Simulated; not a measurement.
Computed with an electronic-structure code, DFT PBE, scalar-relativistic, plane waves, PAW. All cells share a 420 eV cutoff and Γ-centred k meshes spaced at most about 0.3 Å⁻¹ (about 0.25 or finer for metals, 2π included). No spin polarisation in the final relaxations.

All energies are static (0 K, no zero-point motion).

Two forms of ScAl₃ were relaxed alike.

A.

```cif
data_structure
_symmetry_space_group_name_H-M 'Fm-3m'
_symmetry_Int_Tables_number 225
_cell_length_a 6.6030
_cell_length_b 6.6030
_cell_length_c 6.6030
_cell_angle_alpha 90.000
_cell_angle_beta 90.000
_cell_angle_gamma 90.000
_cell_volume 287.89
loop_
_atom_site_label
_atom_site_type_symbol
_atom_site_symmetry_multiplicity
_atom_site_Wyckoff_symbol
_atom_site_fract_x
_atom_site_fract_y
_atom_site_fract_z
_atom_site_occupancy
Sc1 Sc 4 a 0.00000 0.00000 0.00000 1
Al1 Al 8 c 0.25000 0.75000 0.75000 1
Al2 Al 4 b 0.50000 0.00000 0.00000 1
```

B.

```cif
data_structure
_symmetry_space_group_name_H-M 'Pm-3m'
_symmetry_Int_Tables_number 221
_cell_length_a 4.1057
_cell_length_b 4.1057
_cell_length_c 4.1057
_cell_angle_alpha 90.000
_cell_angle_beta 90.000
_cell_angle_gamma 90.000
_cell_volume 69.21
loop_
_atom_site_label
_atom_site_type_symbol
_atom_site_symmetry_multiplicity
_atom_site_Wyckoff_symbol
_atom_site_fract_x
_atom_site_fract_y
_atom_site_fract_z
_atom_site_occupancy
Sc1 Sc 1 a 0.00000 0.00000 0.00000 1
Al1 Al 3 c 0.00000 0.50000 0.50000 1
```

Question: Which form is favoured at zero pressure, and by what margin per atom?

Answer: B is lower, by 0.36 eV/atom. A has the BiF3 (D0_3) type, space group Fm-3m (No. 225), 18.0 Å³/atom and no gap on its mesh; B has the Cu3Au (L1_2) type, space group Pm-3m (No. 221), 17.3 Å³/atom and no gap. Counting all near atoms (those within 1.25 times the shortest distance at each site; a plus sign parts nearer from farther groups), A has Sc 8+6, Al 8+6 and B has Sc 12, Al 12. The denser one is the lower, and pressure would at first widen the difference. Both come from invented guesses.

Cells relaxed within their symmetry can be saddle points.

Of two of the runs behind this (PBE cell relaxation; inputs of 4 atoms), the shorter took 21 s of wall time and the longer 26 s, on one thread of Intel Xeon Platinum 8259CL (Skylake/Cascade Lake). Launch command: `dft run input.yaml --threads 1 --pin off --max-ram 2560MiB --backend cpu --events-out ev --progress --plain --runs-dir out`. The hosts were shared with other jobs. The program was a development build.
